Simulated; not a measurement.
A run on InGaN2 as one 4-atom ordering (R3m) on the zincblende lattice left the output below. The geometry is the r2SCAN minimum.

The cell given to it:
```
CELL_PARAMETERS angstrom
1.67714 0.96830 5.52353
-1.67714 0.96830 5.52353
0.00000 -1.93660 5.52353
ATOMIC_POSITIONS crystal
Ga 0.99897 0.99897 0.99897
In 0.49947 0.49947 0.49947
N 0.36841 0.36841 0.36841
N 0.88315 0.88315 0.88315
```

The log, with set-up remarks and timings taken out:
```
Functional definition: PBE
Crystal: 4 atoms, lattice volume = 53.820 Å³
Basis set: ecut = 420 eV, 1075 PW (Γ)
Bands: 22, of which v1, the nominal top of the filled ones, is band 18 counted from 1 (17 counted from 0)
Symmetry: 6 space group operations
Space group: R3m (ITA 160)
k-points: 32 of 216 (time reversal used)
Free energy (F): -10149.185216 eV
Fermi energy:    9.723890 eV
--- Per-component energies (eV) ---
  E_band       = -8.110238
  E_kinetic    = 620.476955
  E_local      = -3250.311475
  E_nonlocal   = 889.600965
  E_hartree    = 1402.773386
  E_xc         = -402.982992
  E_vxc        = -308.476435
  E_paw        = -6405.780569
  E_vpaw       = -764.939498
  E_ewald      = -3002.961598
--- Band table (eV; the first three rows and the last of 32) ---
  k-point 0: bands = […, 3.1227, 8.5641, 8.5641, 9.4413, 9.7239, 9.7239, 9.9484, 13.3784, 16.9372, 18.8733]
  k-point 1: bands = […, 3.4975, 7.0333, 7.9012, 8.2730, 9.2333, 9.3462, 11.6965, 14.5342, 16.4750, 17.9614]
  k-point 2: bands = […, 4.1071, 5.4231, 5.9717, 7.7739, 8.2399, 8.6171, 13.2705, 14.8951, 16.1761, 17.1194]
  k-point 31: bands = […, 5.6225, 6.0864, 8.7719, 8.7719, 9.4606, 9.4606, 12.1814, 12.8041, 16.4747, 18.6449]
--- G₀W₀: ω_p = 30.3693 eV, 216 q-points, 295 empty bands' worth ---
    ik  band        ε_KS         Σx   Σc(E_QP)       V_xc       Z   E_QP_lin       E_QP  E_QP is
     0    17      9.7239   -22.9495     2.9112   -19.6711  0.7743     9.3560     9.3566  root
     0    18      9.7239   -22.9495     2.9112   -19.6711  0.7743     9.3560     9.3566  root
     0    19      9.9484   -12.1971    -2.9832   -15.3176  0.8062    10.0858    10.0857  root
     0    20     13.3784    -9.8571    -4.5535   -14.7437  0.8142    13.7120    13.7115  root
     1    17      9.2333   -22.5444     2.8321   -19.3035  0.7760     8.8235     8.8244  root
     1    18      9.3462   -22.6133     3.0317   -19.1572  0.7754     8.9209     8.9219  root
     1    19     11.6965   -12.8234    -3.1979   -16.2923  0.7943    11.9678    11.9675  root
     1    20     14.5342   -10.1777    -4.8169   -15.4593  0.8055    15.0001    14.9989  root
     3    17      7.5644   -21.0946     3.3413   -17.1487  0.7751     6.9576     6.9597  root
     3    18      8.2541   -21.5606     3.3504   -17.6510  0.7762     7.6932     7.6949  root
     3    19     13.9069    -9.0211    -4.5378   -13.8085  0.8104    14.1568    14.1564  root
     3    20     14.6828    -8.9898    -4.6045   -13.7922  0.8124    14.8809    14.8807  root
     4    17      9.3075   -22.6076     2.8472   -19.3595  0.7756     8.9058     8.9066  root
     4    18      9.4914   -22.7770     2.9870   -19.3890  0.7748     9.0895     9.0904  root
     4    19     11.6442   -12.4024    -3.3420   -16.0167  0.7969    11.9167    11.9164  root
     4    20     14.4021   -10.0896    -4.7551   -15.2763  0.8055    14.8346    14.8337  root
     8    17      8.2075   -21.5125     3.1871   -17.7594  0.7785     7.6398     7.6415  root
     8    18      9.2253   -22.5775     2.9692   -19.1904  0.7751     8.8065     8.8074  root
     8    19     12.9415   -11.5345    -4.0918   -16.0358  0.7944    13.3517    13.3510  root
     8    20     15.7518    -9.0350    -4.8889   -14.2373  0.8028    16.0658    16.0653  root
     9    17      8.8464   -22.1597     3.0321   -18.6710  0.7756     8.3887     8.3898  root
     9    18      9.0535   -22.3985     3.1177   -18.8252  0.7752     8.5967     8.5978  root
     9    19     12.6845   -10.3505    -4.2230   -14.8752  0.8076    12.9866    12.9862  root
     9    20     13.9295    -8.7253    -4.4333   -13.2823  0.8187    14.0532    14.0531  root
    12    17      8.6580   -21.9076     3.0979   -18.3406  0.7748     8.1876     8.1888  root
    12    18      8.8474   -22.1905     3.1693   -18.5445  0.7751     8.3694     8.3706  root
    12    19     12.5611    -8.6832    -4.1214   -12.8098  0.8235    12.5663    12.5663  root
    12    20     13.3027    -9.5390    -4.4548   -14.2432  0.8193    13.5523    13.5520  root
    13    17      9.6672   -22.8923     2.9411   -19.5748  0.7745     9.2902     9.2909  root
    13    18      9.6672   -22.8923     2.9411   -19.5748  0.7745     9.2902     9.2909  root
    13    19     10.7735   -13.5690    -2.6603   -16.3841  0.7966    10.9283    10.9282  root
    13    20     13.3067    -9.9746    -4.5299   -14.8492  0.8120    13.6519    13.6514  root
    18    17      8.8133   -21.9338     3.0008   -18.4522  0.7776     8.3313     8.3325  root
    18    18      9.5008   -22.7995     2.9990   -19.4029  0.7745     9.1023     9.1031  root
    18    19     12.1665   -12.0155    -3.6975   -16.0530  0.7951    12.5069    12.5065  root
    18    20     14.0849   -10.3767    -4.6337   -15.4373  0.8017    14.5128    14.5118  root
  […]
```

The points are ik 0 = (0, 0, 0) (Γ), ik 1 = (0, 0, 1/6), ik 3 = (0, 0, -1/2), ik 4 = (0, 1/6, 1/6), ik 8 = (0, 1/6, -1/6), ik 9 = (0, 1/3, 1/3), ik 12 = (0, -1/2, -1/2), ik 13 = (1/6, 1/6, 1/6), ik 18 = (1/6, 1/3, 1/3), ik 22 = (1/6, -1/2, -1/2), ik 26 = (1/3, 1/3, 1/3), ik 29 = (1/3, -1/2, -1/2); band 18 is the last filled one.

Task: Which of these blocks stood in the input: relax, gw, phonons, dielectric, magnetization (spin_orbit)?

Result: gw. The quasiparticle table needs the gw block.

Task: Which k mesh was typed?

Result: 6×6×6, Γ-centred.

Task: How were the bands filled?

Result: Fixed occupations.

Wall time 97 s on 1 × NVIDIA H100 80GB HBM3 with 2 threads of AMD EPYC 7R13 Processor (Zen 3), with other jobs on the host, load about 3.9 per core; peak host memory 3.4 GiB.

All values are calculated for a non-magnetic cell, which may be hypothetical.

No spin-orbit coupling is included; it can move band edges with weight on the heavy atoms by tenths of an eV.

For so narrow a gap this mesh doesn't settle the screening, and the bands and cutoff are finite.
